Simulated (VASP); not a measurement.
# BN: self-consistent run

BN, P3m1 (no. 156), 4 atoms in the cell. PBEsol; PAW potentials N, B (PBE set).

The cell is changed on purpose: last atom moved by 0.04 Å along z, cell strained by +1.0% along z.

What the run is for: stress.

## Input

INCAR:
```
ADDGRID  = False        
ALGO     = Normal         # electronic algorithm
EDIFF    = 1E-8           # SCF threshold, eV
EFERMI   = MIDGAP       
ENCUT    = 840            # plane-wave cutoff, eV
GGA      = PS             # functional
GGA_COMPAT= False        
ISIF     = 2              # what is computed and relaxed
ISMEAR   = 0              # smearing method
LASPH    = True           # aspherical terms in the spheres
LCHARG   = False          # write CHGCAR
LREAL    = False          # projectors in reciprocal space
LWAVE    = False          # write WAVECAR
NBANDS   = 32             # bands
NELM     = 120            # most SCF steps
PREC     = Accurate       # precision mode
SIGMA    = 0.03           # smearing width, eV
```

KPOINTS:
```
Automatic mesh
0
Gamma
  20 20 7
  0 0 0
```

POSCAR:
```
BN
1.0
    2.4982400000      0.0000000000      0.0000000000
   -1.2491200000      2.1635393048      0.0000000000
    0.0000000000      0.0000000000      6.7020570000
N B
2 2
Direct
    0.6666666700      0.3333333300      0.2500000000
    0.3333333300      0.6666666700      0.7500000000
    0.6666666700      0.3333333300      0.7500000000
    0.3333333300      0.6666666700      0.2560280000
```

Commands:
```
cat potpaw_PBE.64/N/POTCAR potpaw_PBE.64/B/POTCAR > POTCAR
mpirun -np 1 vasp_std > vasp.out
```

## Result

- Pressure (GPa): 2.39
- Gap on the mesh (eV): 4.151
- Fermi level (eV): 4.256

Levels at the zone centre (eV from the valence top there):

| 1 | 2 | 3 |
|---|---|---|
| 0.000 | 0.000 | 6.240 |

The largest force is 0.534 eV/A.

VASP 6.6.1 took 347 s on 1 core (Intel Xeon Platinum 8259CL @ 2.50GHz (Skylake/Cascade Lake)), a shared host.
